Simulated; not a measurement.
All numbers below come from DFT PBE, scalar-relativistic, plane waves, PAW. All cells share a 420 eV cutoff and Γ-centred k meshes spaced at most about 0.3 Å⁻¹ (about 0.25 or finer for metals, 2π included). No spin polarisation.

These are static total energies at zero pressure.

Two forms of Mo2C3 were relaxed alike.

1.

```xyz
5
Lattice="1.5323 0.8847 8.3695 -1.5323 0.8847 8.3695 0.0000 -1.7694 8.3695" Properties=species:S:1:pos:R:3 pbc="T T T"
Mo    0.0000    0.0000    9.7470
Mo    0.0000    0.0000   15.3617
C     0.0000    0.0000    0.0000
C     0.0000    0.0000    5.9999
C     0.0000    0.0000   19.1087
```

2.

```xyz
5
Lattice="2.7818 0.0000 0.0000 -1.3909 2.4091 0.0000 0.0000 0.0000 7.0026" Properties=species:S:1:pos:R:3 pbc="T T T"
Mo    0.0000    1.6061    1.3837
Mo    1.3909    0.8030    5.6189
C     0.0000    0.0000    0.0000
C     0.0000    1.6061    3.6481
C     1.3909    0.8030    3.3545
```

Question: Which is lower in energy, and by how much?

Answer: Cell 2 is lower, by 0.40 eV/atom. Cell 1 has space group R-3m (No. 166), 13.6 Å³/atom and a gap of 0.20 eV on its mesh; cell 2 has space group P-3m1 (No. 164), 9.4 Å³/atom and no gap. Counting C atoms around Mo (those within 1.25 times the shortest such distance or 1.15 times the sum of covalent radii; a plus sign parts nearer from farther groups), cell 1 has Mo 3+3 and cell 2 has Mo 4+3. Cell 2 holds C–C nets (shortest 1.63 Å); in cell 1 the shortest C–C distance is 2.96 Å. Even the lower one lies +0.57 eV/atom against the reference forms of the elements (uncorrected), so neither is stable at this level. In cell 1, Mo has 3 C at 2.03 Å and 3 C at 2.24 Å; C on a site of symmetry -3m has 6 Mo at 2.24 Å; C on a site of symmetry 3m is surrounded by 3 Mo at 2.03 Å. In cell 2, Mo is surrounded by 3 C at 2.12 Å, 1 C at 2.26 Å, 3 C at 2.54 Å and 6 Mo at 2.78 Å; around C on a site of symmetry -3m lie 6 Mo at 2.12 Å; around C on a site of symmetry 3m lie 3 C at 1.63 Å, 1 Mo at 2.26 Å and 3 Mo at 2.54 Å. Both come from invented guesses.

No dispersion correction is applied, so the spacing and binding between layers, chains or molecules are poorly described (R-3m), and this can change margins and order among such cells. Kohn–Sham gaps at this level usually fall short of measured ones. Cells relaxed within their symmetry can be saddle points.
